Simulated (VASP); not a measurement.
## A VASP 6.6.1 single-point calculation on MgF₂

INCAR

```
NSW = 0
SIGMA = 0.01
EDIF = 1E-7
IBRION = -1
ISIF = 2
LASPH = .TRUE.
NELM = 59
GGA = CA
LREAL = .FALSE.
LCHARG = .FALSE.
PREC = Accurate
LWAVE = .FALSE.
ENCUT = 520
NBANDS = 15
ISMEAR = 0
```

KPOINTS

```
KPOINTS created by Atomic Simulation Environment
0
Gamma
10 10 10
0 0 0
```

POSCAR

```
Mg F
 1.0000000000000000
    -0.0000000000000000    2.4613375093238576    2.4613375093238576
     2.4613375093238576    0.0000000000000000    2.4613375093238576
     2.4613375093238576    2.4613375093238576    0.0000000000000000
 Mg  F
   1   2
Cartesian
 -0.0000000000000000  0.0000000000000000  0.0000000000000000
  1.2306687546619288  1.2306687546619288  1.2306687546619288
  3.6920062639857858  3.6920062639857858  3.6920062639857858
```

The recommended LDA PAW datasets give the neutral cell 16 valence electrons.

Command

```
mpirun -np 1 vasp_std
```

OSZICAR

```
N       E                     dE             d eps       ncg     rms          rms(c)
DAV:   1     0.550929060961E+02    0.55093E+02   -0.93119E+03  1578   0.101E+03
DAV:   2    -0.165965799919E+02   -0.71689E+02   -0.68553E+02  1830   0.223E+02
DAV:   3    -0.184794306825E+02   -0.18829E+01   -0.18806E+01  1606   0.333E+01
DAV:   4    -0.184854476239E+02   -0.60169E-02   -0.60168E-02  1844   0.219E+00
DAV:   5    -0.184854707674E+02   -0.23144E-04   -0.23144E-04  1568   0.127E-01    0.667E+00
DAV:   6    -0.172101815965E+02    0.12753E+01   -0.28166E+00  1683   0.160E+01    0.197E+00
DAV:   7    -0.171705282523E+02    0.39653E-01   -0.40450E-02  1557   0.163E+00    0.124E+00
DAV:   8    -0.171501124076E+02    0.20416E-01   -0.22724E-02  1648   0.171E+00    0.181E-01
DAV:   9    -0.171499220564E+02    0.19035E-03   -0.15259E-03  1802   0.373E-01    0.619E-02
DAV:  10    -0.171499296423E+02   -0.75860E-05   -0.11941E-04  1181   0.115E-01
   1 F= -.17149930E+02 E0= -.17149930E+02  d E =-.344015E-57
```

From OUTCAR

```
k-points           NKPTS =     47   k-points in BZ     NKDIM =     47   number of bands    NBANDS=     15

   NELECT =      16.0000    total number of electrons

   dimension x,y,z NGX =    28 NGY =   28 NGZ =   28
   dimension x,y,z NGXF=    56 NGYF=   56 NGZF=   56

  energy-cutoff  :      520.00
  volume of cell :       29.82
      direct lattice vectors                 reciprocal lattice vectors
     0.000000000  2.461337509  2.461337509    -0.203141584  0.203141584  0.203141584
     2.461337509  0.000000000  2.461337509     0.203141584 -0.203141584  0.203141584
     2.461337509  2.461337509  0.000000000     0.203141584  0.203141584 -0.203141584

 k-points in reciprocal lattice and weights: KPOINTS created by Atomic Simulation Env
   0.00000000  0.00000000  0.00000000       0.001
   0.10000000  0.00000000  0.00000000       0.008
   0.20000000  0.00000000  0.00000000       0.008
   0.30000000  0.00000000  0.00000000       0.008
   0.40000000  0.00000000  0.00000000       0.008
   0.50000000  0.00000000  0.00000000       0.004
   0.10000000  0.10000000  0.00000000       0.006
   0.20000000  0.10000000  0.00000000       0.024
   ...

 E-fermi :  -0.0440

 k-point     1 :       0.0000    0.0000    0.0000
  band No.  band energies     occupation
      1     -21.2753      2.00000
      2     -19.1940      2.00000
      3      -2.9508      2.00000
      4      -2.9508      2.00000
      5      -2.9508      2.00000
      6      -0.8474      2.00000
      7      -0.8474      2.00000
      8      -0.8474      2.00000
      9       5.9831      0.00000
     10      14.3808      0.00000
     11      14.3808      0.00000
     12      14.3808      0.00000
     13      17.9327      0.00000
     14      17.9327      0.00000
     15      21.0281      0.00000

 k-point     2 :       0.1000    0.0000    0.0000
  band No.  band energies     occupation
      1     -21.2209      2.00000
      2     -19.2412      2.00000
      3      -2.9511      2.00000
      4      -2.9185      2.00000
      5      -2.9185      2.00000
      6      -1.0564      2.00000
      7      -0.9247      2.00000
      8      -0.9247      2.00000
      9       6.3475      0.00000
     10      14.0459      0.00000
     11      14.5519      0.00000
     12      14.5519      0.00000
     13      17.9646      0.00000
     14      17.9646      0.00000
     15      21.6105      0.00000

 k-point     3 :       0.2000    0.0000    0.0000
  band No.  band energies     occupation
      1     -21.0615      2.00000
      2     -19.3817      2.00000
      3      -2.9534      2.00000
      4      -2.8204      2.00000
      5      -2.8204      2.00000
      6      -1.5430      2.00000
      7      -1.1387      2.00000
      8      -1.1387      2.00000
      9       7.2874      0.00000
     10      13.3641      0.00000
     11      15.0412      0.00000
     12      15.0412      0.00000
     13      18.0241      0.00000
     14      18.0241      0.00000
     15      22.3463      0.00000

 ...

  Total       -1.4320446     -1.4320446     -1.4320446     -0.0000000     -0.0000000      0.0000000
  in kB      -76.9349422    -76.9349422    -76.9349422     -0.0000000     -0.0000000      0.0000000
  external PRESSURE =     -76.9349422 kB  Pullay stress =       0.0000000 kB

 POSITION                                       TOTAL-FORCE (eV/Angst)
 -----------------------------------------------------------------------------------
      0.00000      0.00000      0.00000         0.000000      0.000000      0.000000
      1.23067      1.23067      1.23067        -0.000000      0.000000     -0.000000
      3.69201      3.69201      3.69201         0.000000     -0.000000      0.000000
 -----------------------------------------------------------------------------------
    total drift:                                0.000000      0.000000      0.000000

  FREE ENERGIE OF THE ION-ELECTRON SYSTEM (eV)
  ---------------------------------------------------
  free  energy   TOTEN  =       -17.1499296423 eV

  energy  without entropy=      -17.1499296423  energy(sigma->0) =      -17.14992964
```

It converged. Results: gap between bands v and c on the k mesh 6.14 eV; least direct gap on the k mesh 6.83 eV; pressure -7.7 GPa. Band v is the last that the valence electrons fill when counted band by band, and c is the next.

One setting is odd (misspelt tag), but here it hardly changes the result.

On sound settings LDA gives a gap of 6.14 eV on its mesh and a pressure of -7.7 GPa for the intended cell. This run's energy (σ→0) differs from it by 0 meV an atom.

The run took about 18 s on one core of a shared host (Intel Xeon Platinum 8488C) and held 0.15 GiB at most.
